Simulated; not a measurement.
Course of a relaxation: LiF

The cell of LiF is invented: 4-connected net, two elements alternating (Pm-3m, No. 221). Its size is a rough estimate.

```
Li F
1.0
     3.52000    0.00000    0.00000
     0.00000    3.52000    0.00000
     0.00000    0.00000    3.52000
Li F
3 3
Direct
  0.00000 0.50000 0.00000
  0.00000 0.00000 0.50000
  0.50000 0.00000 0.00000
  0.50000 0.00000 0.50000
  0.50000 0.50000 0.00000
  0.00000 0.50000 0.50000
```

All numbers below come from DFT PBE, scalar-relativistic, plane waves, PAW. Cutoff 420 eV, Gaussian smearing, Γ-centred meshes. Cell and atoms relax first on a coarse mesh and then on a converged one. In between, the cell is made exact in the group found at 0.06 Å. The steps can't lower the symmetry of their start. No spin polarisation.

Steps on the 6×6×6 mesh (6 atoms, 10 steps). The free energy counts from the last step; the plane-wave basis is renewed at times, which shifts energy and pressure.

```tsv
step	ΔF (meV/atom)	V (Å³/atom)	P (GPa)
1	245.4	7.27	35.94
2	125.4	7.99	19.62
3	59.9	9.08	2.09
4	59.5	9.23	0.04
5	18.2	9.23	6.49
6	6.9	9.71	2.74
7	6.2	10.10	0.30
8	0.2	10.10	0.55
9	0.4	10.22	-0.05
10	0.0	10.22	-0.03
```

The relaxed structure, after a last relaxation on the converged mesh:

```
Li F
1.0
     3.94285    0.00000    0.00000
     0.00000    3.94285    0.00000
     0.00000    0.00000    3.94285
Li F
3 3
Direct
  0.00000 0.50000 0.00000
  0.00000 0.00000 0.50000
  0.50000 0.00000 0.00000
  0.50000 0.00000 0.50000
  0.50000 0.50000 0.00000
  0.00000 0.50000 0.50000
```

The symmetry stays Pm-3m (No. 221). The volume per atom grows by 40.5 %, from 7.3 to 10.2 Å³. The shortest distance goes from 1.76 Å (Li–F) to 1.97 Å (Li–F). The energy falls by about 0.25 eV/atom (the start's value is from the coarse mesh). Li is surrounded by 4 F at 1.97 Å; around F lie 4 Li at 1.97 Å.

For LiF, the volume per atom is 10.22 Å³, the density is 2.11 g/cm³ and the energy over the elements is −2.483 eV/atom. The gap on the 6×6×6 mesh of the 6-atom cell is 3.36 eV.

Formation energies are uncorrected and refer to the elements' standard structures at the same level (F₂ as a molecule).

The last run used Gaussian smearing of 0.02 eV. Kohn–Sham gaps at this level usually fall short of measured ones. A structure relaxed within its symmetry needn't be a true minimum. In all, the 3 runs took 11 s on 1 thread of Intel(R) Xeon(R) 6975P-C (Granite Rapids), with other jobs on the host. Another cell of LiF relaxed alike, in Pa-3, lies 0.38 eV/atom lower, so this cell isn't the stable form at this level.
